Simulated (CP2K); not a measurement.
Crystal: RuN.

```xyz
2
Lattice="3.1888 0.0000 0.0000 1.5944 2.7616 0.0000 1.5944 0.9205 2.6037" Properties=species:S:1:pos:R:3 pbc="T T T"
Ru    3.1888    1.8411    1.3018
N     0.0000    0.0000    0.0000
```

The cell comes from a database or a generator and needn't be the stable form of this composition.

Base run:

| Item | Value |
| --- | --- |
| Program | CP2K 2026.2 |
| Functional | PBEsol |
| Potentials or basis | POTENTIAL_UZH Ru GTH-PBE-q16, N GTH-PBE-q5; TZVP-MOLOPT-PBE-GTH basis |
| Density cutoff | 9184 eV |
| k mesh | 10 × 10 × 10 |
| Occupations | fermi-dirac, width 0.05 eV |
| Spin | no spin polarisation |

Its results: band gap on the k mesh none (metal or under the smearing width); pressure -36.9 GPa.

Question: The run is repeated on the same cell with these changes: functional from PBEsol to HLE16. What comes out?

Answer: Band gap on the k mesh none (metal or under the smearing width); pressure -67.8 GPa.

Caveats: the potentials were made for another functional, which shifts forces and pressure; the basis of atomic orbitals isn't converged, which shifts pressures, moduli and gaps; the pressure on the cell as given is tens of GPa (some runs); the potentials were made for a functional far from this one (some runs); the cell as given lies far from equilibrium (some runs).

Wall-clock times with 2 atoms in the input: PBEsol band structure, 65 s; HLE16 single point, 1.8 min. They ran on one thread of Arm Neoverse V2. Launch command of the longer: `OMP_NUM_THREADS=1 cp2k.psmp -i run_scf.inp -o run_scf.out`. The times give a sense of scale, and aren't a controlled comparison. The hosts were shared with other jobs, which can slow a run.
